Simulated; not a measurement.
Energy ranking of HoSbTe₃ structures

The calculation used DFT PBE, scalar-relativistic, plane waves, PAW, and for the lanthanide a 4f-in-core norm-conserving potential. Settings: cutoff 690 eV, Γ-centred meshes spaced at most about 0.3 Å⁻¹, and about 0.25 Å⁻¹ or finer for metals (2π included), Gaussian smearing. No spin polarisation.

Formation energies are uncorrected and refer to the elements' standard structures at the same level.

Temperature and zero-point effects are left out. Larger cells and other orderings weren't all tried, so the list isn't exhaustive. These runs have no spin–orbit coupling, which can matter for Sb and Te. The reference form of Te is held partly by dispersion forces, which this level lacks.

Invented guesses were relaxed alike, and ends that match in structure were merged. ΔE counts from the first row. Coordination counts Sb or Te atoms around Ho (for each partner element, those within 1.25 times its shortest distance or 1.15 times the sum of covalent radii, where it is the nearest in units of that sum or under 1.3; the shortest distance is added where it exceeds 1.18 times the sum of covalent radii). The ends were matched against large subsets of the Crystallography Open Database and the Materials Project, so a missing match doesn't prove that a structure is unreported.

```tsv
#	reached from	type and space group	atoms	Å³/atom	coordination	ΔE (meV/atom)	gap on mesh (eV)	in databases
1	random cell	P4/mmm (No. 123)	5	33.8	Ho 4	0	0.00	no match
2	random cell	cubic perovskite, Pm-3m (No. 221)	5	38.4	Ho 6	105	0.00	no match
3	SrSnO3 type (Pm-3m)	cubic perovskite, Pm-3m (No. 221)	5	36.1	Ho 12 from 4.0 Å	199	0.00	no match
4	random cell	P6/mmm (No. 191)	5	42.0	Ho 2	375	0.00	no match
```

The lowest: Space group P4/mmm (No. 123), tetragonal, a = 4.150 Å, c = 9.809 Å. Around Ho lie 4 Te at 2.93 Å; Sb has 8 Te at 3.34 Å; Te on a site of symmetry 4mm has 2 Te at 3.19–3.31 Å and 4 Sb at 3.34 Å; around Te on a site of symmetry 4/mmm lie 4 Ho at 2.93 Å and 2 Te at 3.31 Å. Its energy over the elements is −0.10 eV/atom. Whether it is stable depends on the other phases of the system, which aren't compared here. An observed structure of this formula, if there is one, may be missing.

Space group P4/mmm (No. 123). a = 4.150 Å, b = 4.150 Å, c = 9.809 Å, α = 90.00°, β = 90.00°, γ = 90.00°
| atom | site | symmetry | x | y | z |
| --- | --- | --- | --- | --- | --- |
| Ho | 1b | 4/mmm | 0.0000 | 0.0000 | 0.5000 |
| Sb | 1a | 4/mmm | 0.0000 | 0.0000 | 0.0000 |
| Te | 2h | 4mm | 0.5000 | 0.5000 | 0.1625 |
| Te | 1d | 4/mmm | 0.5000 | 0.5000 | 0.5000 |

The second: Space group Pm-3m (No. 221), cubic, a = 5.767 Å. Ho is surrounded by 6 Te at 2.88 Å; around Sb lie 12 Te at 4.08 Å (long against the sum of covalent radii); around Te lie 2 Ho at 2.88 Å, 4 Sb at 4.08 Å and 8 Te at 4.08 Å. Counting Sb or Te atoms around Ho, the first has Ho 4 and the second has Ho 6. Cells relaxed within their symmetry can be saddle points.

```cif
data_structure
_symmetry_space_group_name_H-M 'Pm-3m'
_symmetry_Int_Tables_number 221
_cell_length_a 5.7670
_cell_length_b 5.7670
_cell_length_c 5.7670
_cell_angle_alpha 90.000
_cell_angle_beta 90.000
_cell_angle_gamma 90.000
_cell_volume 191.81
loop_
_atom_site_label
_atom_site_type_symbol
_atom_site_symmetry_multiplicity
_atom_site_Wyckoff_symbol
_atom_site_fract_x
_atom_site_fract_y
_atom_site_fract_z
_atom_site_occupancy
Ho1 Ho 1 b 0.50000 0.50000 0.50000 1
Sb1 Sb 1 a 0.00000 0.00000 0.00000 1
Te1 Te 3 c 0.00000 0.50000 0.50000 1
```

Some structure types and database cells were kept out of the candidates from the start, so a known form may be missing.

The lanthanide is trivalent by construction, without f bands, f moments or other valences. The reference runs of the other elements, and any phases without the lanthanide, used 420 eV, which shifts energies against them by under 10 meV/atom. The lanthanide's reference is the lowest of its hcp, dhcp and fcc cells.
